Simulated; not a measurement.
A 12-atom cell of Mg3CdF8 built on the fluorite structure (relaxed group Cmmm): a zone-centre phonon calculation by perturbation theory in a PAW code (PBEsol). Cell and atoms come from a relaxation with PBEsol.

Input (YAML):
```yaml
crystal:
  lattice:
    - [3.5698288363, -5.0878613619, 0.0]
    - [3.5698288363, 5.0878613619, 0.0]
    - [0.0, 0.0, 3.5738467042]
  atoms:
    - { symbol: Mg, position: [0.0, 0.5, 0.0] }
    - { symbol: F, position: [0.3911415428, 0.1327841353, 0.5] }
    - { symbol: F, position: [0.1327841353, 0.3911415428, 0.5] }
    - { symbol: Mg, position: [0.5, 0.5, 0.5] }
    - { symbol: F, position: [0.8607929937, 0.1392070063, 0.0] }
    - { symbol: F, position: [0.6208175865, 0.3791824135, 0.0] }
    - { symbol: Cd, position: [0.0, 0.0, 0.5] }
    - { symbol: F, position: [0.3791824135, 0.6208175865, 0.0] }
    - { symbol: F, position: [0.1392070063, 0.8607929937, 0.0] }
    - { symbol: Mg, position: [0.5, 0.0, 0.0] }
    - { symbol: F, position: [0.8672158647, 0.6088584572, 0.5] }
    - { symbol: F, position: [0.6088584572, 0.8672158647, 0.5] }
kpoints:
  mp_grid: { grid: [4, 4, 6] }
hamiltonian:
  xc: pbesol
scf:
  occupations: { method: fixed }
phonons:
  method: dfpt
  dielectric: true
  qpoints: [[0, 0, 0]]
  rigid_motions: translations
```

Wall time 32 s on 1 × NVIDIA H100 80GB HBM3 with 2 threads of AMD EPYC 7R13 Processor (Zen 3), with other jobs on the host; peak host memory 2.5 GiB.

The output, standing remarks left out:
```
Functional definition: PBEsol
Crystal: 12 atoms, lattice volume = 129.822 Å³
Basis set: ecut = 420 eV, 2509 PW (Γ)
Bands: 65, of which v1, the nominal top of the filled ones, is band 53 counted from 1 (52 counted from 0)
Symmetry: 8 space group operations
k-points: 52 of 96 (irreducible under 1 space group operation, time reversal used)
SCF iter   1: HF=-20338.286624 eV  Δρ=1.58e-2  dr2=2.03e-1
SCF iter   2: HF=-20338.221443 eV  Δρ=2.35e-3  dr2=2.92e-3
SCF iter   3: HF=-20338.221855 eV  Δρ=1.09e-3  dr2=9.46e-4
SCF iter   4: HF=-20338.222414 eV  Δρ=3.20e-4  dr2=8.87e-5
SCF iter   5: HF=-20338.221658 eV  Δρ=8.80e-5  dr2=8.23e-6
SCF iter   6: HF=-20338.222525 eV  Δρ=4.13e-5  dr2=1.76e-6
SCF iter   7: HF=-20338.222527 eV  Δρ=1.19e-5  dr2=1.66e-7
SCF iter   8: HF=-20338.222527 eV  Δρ=4.49e-6  dr2=2.04e-8
SCF iter   9: HF=-20338.222527 eV  Δρ=3.59e-6  dr2=9.87e-9
SCF iter  10: HF=-20338.222527 eV  Δρ=5.15e-7  dr2=2.96e-10
SCF iter  11: HF=-20338.222527 eV  Δρ=2.16e-7  dr2=4.32e-11
SCF 1 converged in 11 iterations: F = -20338.222527 eV  dr2 = 4.32e-11
SCF converged after 11 iterations
Free energy (F): -20338.222527 eV
Fermi energy:    4.790700 eV
--- Phonons (Γ-DFPT): 18 representative perturbations + reference ---
  Γ frequencies (cm⁻¹): -118.35 0.00 0.00 0.00 49.43 78.09 117.79 120.84 142.27 167.35 183.60 191.67 208.66 209.21 211.80 258.01 268.90 277.13 277.69 279.56 293.69 296.29 307.40 318.62 340.25 356.87 357.12 363.76 365.52 366.19 370.51 377.97 401.14 410.40 427.91 448.71
  ε∞ (high-frequency dielectric tensor):
        2.368261     0.000000     0.000000
        0.000000     2.375006     0.000000
        0.000000     0.000000     2.360449
  Born effective charges Z* (e; rows j = field, columns β = displacement):
    site 0:
         2.14004    0.06724    0.00000
         0.07647    2.25878    0.00000
         0.00000    0.00000    2.14031
    site 1:
        -1.14568    0.10084    0.00000
         0.09339   -1.10716    0.00000
         0.00000    0.00000   -1.04885
    site 2:
        -1.14568   -0.10084    0.00000
        -0.09339   -1.10716    0.00000
         0.00000    0.00000   -1.04885
    site 3:
         2.21812    0.00000    0.00000
         0.00000    2.05562    0.00000
         0.00000    0.00000    2.12767
    site 4:
        -1.01326    0.00000    0.00000
         0.00000   -1.12298    0.00000
         0.00000    0.00000   -1.22221
    site 5:
        -1.11310    0.00000    0.00000
         0.00000   -1.09963    0.00000
         0.00000    0.00000   -1.07110
    site 6:
         2.33724    0.00000    0.00000
         0.00000    2.30066    0.00000
         0.00000    0.00000    2.37372
    site 7:
        -1.11310    0.00000    0.00000
         0.00000   -1.09963    0.00000
         0.00000    0.00000   -1.07110
    site 8:
        -1.01326    0.00000    0.00000
         0.00000   -1.12298    0.00000
         0.00000    0.00000   -1.22221
    site 9:
         2.14004   -0.06724    0.00000
        -0.07647    2.25878    0.00000
         0.00000    0.00000    2.14031
    site 10:
        -1.14568   -0.10084    0.00000
        -0.09339   -1.10716    0.00000
         0.00000    0.00000   -1.04885
    site 11:
        -1.14568    0.10084    0.00000
         0.09339   -1.10716    0.00000
         0.00000    0.00000   -1.04885
  optical modes at Γ without the LO–TO term, one row a degenerate level:
      ω (cm⁻¹)  modes    IR ((D/Å)²/amu)
       -118.35      1             0.0478
         49.43      1             0.0000
         78.09      1             0.0000
        117.79      1             0.6184
        120.84      1             0.0203
        142.27      1             0.2905
        167.35      1             0.0000
        183.60      1             0.1047
        191.67      1            11.7074
        208.66      1             1.3701
        209.21      1            20.1189
        211.80      1            24.1180
        258.01      1             2.3752
        268.90      1             0.0000
        277.13      1             0.0000
        277.69      1             2.2446
        279.56      1             0.0000
        293.69      1             8.0537
        296.29      1             0.0000
        307.40      1             0.0000
        318.62      1             1.3445
        340.25      1             0.9374
        356.87      1             0.0000
        357.12      1             2.7869
        363.76      1             0.0000
        365.52      1             0.0000
        366.19      1             0.0000
        370.51      1             0.0000
        377.97      1             2.2954
        401.14      1             0.3205
        410.40      1             0.0019
        427.91      1             0.3644
        448.71      1             0.0000
  optical modes at Γ + LO–TO along q̂ = [1.0000, 0.0000, 0.0000]:
      ω (cm⁻¹)  modes    IR ((D/Å)²/amu)
       -118.35      1             0.0478
         49.43      1             0.0000
         78.09      1             0.0000
        120.68      1             0.0157
        120.84      1             0.0203
        142.27      1             0.2905
        167.35      1             0.0000
        183.60      1             0.1047
        206.53      1             0.0099
        209.21      1            20.1189
        211.80      1            24.1180
        238.73      1             0.2884
        268.90      1             0.0000
        269.62      1             0.1754
        277.13      1             0.0000
        277.69      1             2.2446
        279.56      1             0.0000
        296.29      1             0.0000
        307.40      1             0.0000
        318.62      1             1.3445
        340.25      1             0.9374
        356.87      1             0.0000
        357.12      1             2.7869
        363.34      1             0.8172
        363.76      1             0.0000
        365.52      1             0.0000
        366.19      1             0.0000
        370.51      1             0.0000
        401.14      1             0.3205
        410.38      1             0.0013
        427.91      1             0.3644
        448.71      1             0.0000
        504.20      1            25.1141
  optical modes at Γ + LO–TO along q̂ = [0.0000, 1.0000, 0.0000]:
      ω (cm⁻¹)  modes    IR ((D/Å)²/amu)
       -117.98      1             0.0032
         49.43      1             0.0000
         78.09      1             0.0000
        117.79      1             0.6184
        120.84      1             0.0203
        143.21      1             0.0051
        167.35      1             0.0000
        183.60      1             0.1047
        191.67      1            11.7074
        208.66      1             1.3701
        211.80      1            24.1180
        258.01      1             2.3752
        268.90      1             0.0000
        269.25      1             0.1591
        277.13      1             0.0000
        279.56      1             0.0000
        293.69      1             8.0537
        296.29      1             0.0000
        307.40      1             0.0000
        318.62      1             1.3445
        327.40      1             0.7725
        346.69      1             0.2002
        356.87      1             0.0000
        363.76      1             0.0000
        365.52      1             0.0000
        366.19      1             0.0000
        370.51      1             0.0000
        377.97      1             2.2954
        401.14      1             0.3205
        410.40      1             0.0019
        423.48      1             0.7434
        448.71      1             0.0000
        503.04      1            24.9070
  optical modes at Γ + LO–TO along q̂ = [0.0000, 0.0000, 1.0000]:
      ω (cm⁻¹)  modes    IR ((D/Å)²/amu)
       -118.35      1             0.0478
         49.43      1             0.0000
         78.09      1             0.0000
        117.79      1             0.6184
        120.92      1             0.0004
        142.27      1             0.2905
        167.35      1             0.0000
        183.72      1             0.0004
        191.67      1            11.7074
        208.66      1             1.3701
        209.21      1            20.1189
        258.01      1             2.3752
        268.90      1             0.0000
        277.13      1             0.0000
        277.69      1             2.2446
        279.56      1             0.0000
        293.69      1             8.0537
        296.29      1             0.0000
        307.40      1             0.0000
        311.82      1             0.2515
        340.25      1             0.9374
        356.87      1             0.0000
        357.12      1             2.7869
        363.76      1             0.0000
        365.52      1             0.0000
        366.19      1             0.0000
        370.51      1             0.0000
        377.97      1             2.2954
        396.93      1             0.6727
        410.40      1             0.0019
        427.91      1             0.3644
        448.71      1             0.0000
        482.46      1            24.9829
```

One optical level at Γ is imaginary (118i cm⁻¹, printed negative): the cell isn't a minimum and would distort. The electronic dielectric tensor ε∞ is 2.37, 2.38 and 2.36 along x, y and z. Born charges, averaged over directions: Mg +2.13 to +2.18, F -1.12 to -1.09, Cd +2.34 e. The program notes that the ground state's band table doesn't vouch for all the bands that the response reads.

Values at 0 K without nuclear motion; spin polarisation is off, and the phase may be a hypothetical one.
